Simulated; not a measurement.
Method: DFT PBE, scalar-relativistic, plane waves, PAW. All cells share a 420 eV cutoff and Γ-centred k meshes spaced at most about 0.3 Å⁻¹ (about 0.25 or finer for metals, 2π included). Collinear spin in cells that started with moments and kept them past the coarse steps, no spin elsewhere.

Temperature and zero-point effects are left out. All come from trial cells, and lower structures may exist.

Question: Order these relaxed structures of Mg2TiO3 by energy, lowest first, with the energy over the lowest of them.
A.

Space group P6/mmm (No. 191). a = 5.381 Å, b = 5.381 Å, c = 2.700 Å, α = 90.00°, β = 90.00°, γ = 120.00°
```csv
atom,site,symmetry,x,y,z
Mg,2c,-6m2,0.6667,0.3333,0.0000
Ti,1a,6/mmm,0.0000,0.0000,0.0000
O,3g,mmm,0.5000,0.0000,0.5000
```

B.

Space group R-3m:H (No. 166). a = 5.510 Å, b = 5.510 Å, c = 8.105 Å, α = 90.00°, β = 90.00°, γ = 120.00°
| atom | site | symmetry | x | y | z |
| --- | --- | --- | --- | --- | --- |
| Mg | 6c | 3m | 0.3333 | 0.6667 | 0.9927 |
| Ti | 3a | -3m | 0.0000 | 0.0000 | 0.0000 |
| O | 9d | .2/m | 0.8333 | 0.1667 | 0.1667 |

C.

Space group P-4m2 (No. 115). a = 2.888 Å, b = 2.888 Å, c = 9.256 Å, α = 90.00°, β = 90.00°, γ = 90.00°
```
atom  site  symmetry       x       y       z
  Mg    2g      2mm. 0.5000  0.0000  0.3832
  Ti    1a      -4m2  0.0000  0.0000  0.0000
   O    2g      2mm. 0.5000  0.0000  0.6206
   O    1b      -4m2  0.5000  0.5000  0.0000
```

Answer: C (0 meV/atom), B (278 meV/atom), A (775 meV/atom). Forms: C P-4m2, moments up to 0.8 μB; B R-3m, no spin; A P6/mmm, moments up to 0.9 μB. Counting O atoms around Mg and Ti (those within 1.25 times the shortest such distance or 1.15 times the sum of covalent radii; the shortest distance is added where it is long for a bond): C has Mg 5, Ti 4; B has Mg 3, Ti 6; A has Mg 6, Ti 12 from 3.0 Å.

In such compounds of Ti a zero gap at this level may well be an artefact, since no Hubbard U is applied. Another magnetic order may lie lower. With atoms moved at random, R-3m came back. Other cells relaxed within their symmetry can be saddle points. Some types were kept out of the candidates beforehand, so the set may lack a known form.

Time and hardware: 3 of the runs behind this (PBE cell relaxation; inputs of 6 atoms) took 56 s to 2.8 min of wall time each, on one thread of Intel Xeon 6975P-C (Granite Rapids). Launch command: `dft run input.yaml --threads 1 --pin off --max-ram 2560MiB --backend cpu --events-out ev --progress --plain --runs-dir out`. The hosts were shared with other jobs. The program was a development build.
